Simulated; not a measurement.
# Charge transition levels of Bi started on an In site in bixbyite In2O3 (first site at 0.534, 0.500, 0.250 in fractions of the cell)

Supercell of 80 atoms (a = 10.161 Å, b = 10.161 Å, c = 10.161 Å, α = 90.00°, β = 90.00°, γ = 90.00°), the single k point (¼, ¼, ¼) without its symmetry partners, the program with PAW and plane waves, without spin–orbit coupling. Each charge state was relaxed with PBEsol; other functionals are single points on PBEsol atoms; where several starts ran, each row takes the lowest. The valence top and gap of the host come from its small cell on a dense mesh, with the band extrema sought between the mesh points, lined up by the mean potential. Energies hold the monopole and alignment terms (assumed dielectric constant 9) and put the Fermi level at the host's valence top.

PBEsol (host gap 1.04 eV):

| charge | energy less that of q = +2 (eV) | moment (μB) | nearest atoms to the placed atom or the middle of the vacant sites (Å) |
| --- | --- | --- | --- |
| +2 | 0.000 | 0 (no spin) | O 2.10, O 2.10, O 2.14, O 2.14, O 2.17, O 2.17 |
| 0* | 1.630 | 0 (no spin) | O 2.25, O 2.25, O 2.31, O 2.31, O 2.35, O 2.36 |
| −1* | 4.135 | 0.0 | O 2.25, O 2.26, O 2.32, O 2.32, O 2.36, O 2.36 |

(1) Where do the PBEsol transition levels lie? A level (q/q′) is [E(q′) − E(q)]/(q − q′).

HSE06 (host gap 2.59 eV):

| charge | energy less that of q = +2 (eV) | moment (μB) | nearest atoms to the placed atom or the middle of the vacant sites (Å) |
| --- | --- | --- | --- |
| +2 | 0.000 | 0 (no spin) | O 2.10, O 2.10, O 2.14, O 2.14, O 2.17, O 2.17 |
| 0 | 3.440 | 0 (no spin) | O 2.25, O 2.25, O 2.31, O 2.31, O 2.35, O 2.36 |

(2) Where do the HSE06 transition levels lie? A level (q/q′) is [E(q′) − E(q)]/(q − q′).

r²SCAN (host gap 1.65 eV):

```tsv
charge	energy less that of q = +2 (eV)	moment (μB)	nearest atoms to the placed atom or the middle of the vacant sites (Å)
+2	0.000	0 (no spin)	O 2.10, O 2.10, O 2.14, O 2.14, O 2.17, O 2.17
0	2.103	0 (no spin)	O 2.25, O 2.25, O 2.31, O 2.31, O 2.35, O 2.36
```

(3) Where do the r²SCAN transition levels lie? A level (q/q′) is [E(q′) − E(q)]/(q − q′).

* the charge sits partly or wholly in a band of the host, so this cell can't place a level with this state, and a match or miss with it says little.

A level within a few tenths of an eV of an edge may be shallow, or near the edge only because that functional's gap is too small. A cell of this size at one k point can't place a shallow carrier.

Semilocal functionals tend to spread a hole or an electron that a hybrid traps, and a hybrid on PBEsol atoms lacks the distortion that traps it.

By PBEsol the host's top filled band at this k point lies 0.03 eV below the valence top and its lowest empty band 1.07 eV above the conduction edge. A charge in those bands shifts the levels by as much, and the point-charge term doesn't apply to it.

A level outside the gap means that one of its two charge states isn't stable for a Fermi level in the gap, in this cell.

## Answers

(1) Among the charges computed, from the valence top: (+2/0) at 0.81 eV (with a starred state), across charges that are missing here (it is a level only if those are never the lowest); (0/−1) at 2.51 eV (with a starred state), above the gap.

(2) Among the charges computed, from the valence top: (+2/0) at 1.72 eV, across charges that are missing here (it is a level only if those are never the lowest).

(3) Among the charges computed, from the valence top: (+2/0) at 1.05 eV, across charges that are missing here (it is a level only if those are never the lowest).

With HSE06 and r²SCAN, the switch between the +2 and neutral states falls in the upper half of the gap, at 1.72 and 1.05 eV above the valence top; the higher value in the hybrid probably reflects, in large part, a lower O 2p valence edge. Formal electron counting makes the +2 state Bi(V), with an empty 6s shell, and the neutral state Bi(III), with 6s². The two added electrons probably enter a Bi 6s–O 2p antibonding state, which fits the lengthening of the listed Bi–O distances from 2.10–2.17 to 2.25–2.36 Å. Bi(IV) commonly disproportionates in oxides, so a direct two-electron step is chemically plausible.

Of these two states, the neutral one is favoured when the Fermi level is near the conduction edge. Bi on this site would then act as an isovalent substituent for In(III) and a deep double donor, not as a source of free electrons in n-type material. How readily Bi enters the site doesn't follow from these relative energies.

Wall times, where recorded: PBEsol single point (5 runs), 1.5 to 18 s each on 7 to 8 threads, plus one NVIDIA GB300 GPU for 4 of the runs; PBEsol relaxation (3 runs, 80 atoms), 6.4 to 7.6 s each on one NVIDIA GB200 or H100 GPU, with 4 to 8 threads; r2SCAN single point (7 runs), 1.6 to 32 s each on 4 to 8 threads, plus one NVIDIA GB300 or H100 GPU for 6 of the runs; HSE06 single point (7 runs), 3.9 s to 9.6 min each on 4 to 8 threads, plus one NVIDIA GB300 or H100 GPU for 6 of the runs. They ran on 4 to 8 threads of AMD EPYC 7R13 or Arm Neoverse V2, plus one NVIDIA GB200 or GB300 or H100 GPU for 19 of the runs. This isn't a like-for-like benchmark. The machines were shared, and the program was a development build.
